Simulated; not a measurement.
Start of a relaxation of ZrAl₃N₄:

```
CELL_PARAMETERS angstrom
3.33498 0.00000 0.00000
0.00000 3.33498 0.00000
0.00000 0.00000 9.43274
ATOMIC_POSITIONS crystal
Zr 0.50000 0.50000 0.00000
Al 0.00000 0.00000 0.75000
Al 0.00000 0.00000 0.25000
Al 0.50000 0.50000 0.50000
N 0.50000 0.00000 0.87500
N 0.00000 0.50000 0.12500
N 0.50000 0.00000 0.37500
N 0.00000 0.50000 0.62500
```

Method: DFT PBE, scalar-relativistic, plane waves, PAW. Cutoff 420 eV, Gaussian smearing, Γ-centred meshes. Cell and atoms relax first on a coarse mesh and then on a finer one. In between, the cell is made exact in the group found at 0.06 Å. In metals the finer mesh still leaves noise of several meV/atom or more. The steps can't lower the symmetry of their start. No spin polarisation.

A guess keeps its type if space group and coordination stay and the shape of the cell changes little (axis ratios within about 15 %, angles within 6°); the volume may change.

Question: Will the relaxed cell still be of the starting type?

Answer: It keeps its type. The symmetry stays P-4m2 (No. 115). The volume per atom shrinks by 9.9 %, from 13.1 to 11.8 Å³. The shortest distance goes from 2.04 Å (Al–N and Zr–N) to 1.91 Å (Al–N). The ratio c/a of the conventional cell changes by a factor of 1.05. Counting neighbours within 15 % of an atom's shortest distance, the start has Al 4, N 4, Zr 4 and the end Al 4, N 4, Zr 4.

The last run used a 12×12×4 mesh (in the run's order of axes) for its 8-atom cell and Gaussian smearing of 0.10 eV. The cell is a metal run without spin; a magnetic state may lie lower. Symmetry constrained the relaxation, so the result can be a saddle point.

Wall time of the runs with 8 atoms in the input, where recorded: PBE single point (2 runs), 11 to 33 s each; PBE cell relaxation (2 runs), 1.7 to 6 min each. They ran on one thread of Intel Xeon at 2.5 GHz (Skylake/Cascade Lake). Launch command: `dft run input.yaml --threads 1 --pin off --max-ram 2560MiB --backend cpu --events-out ev --progress --plain --runs-dir out`. Each time covers all that its run computed. The hosts were shared, so the times are rough. The program was a development build.
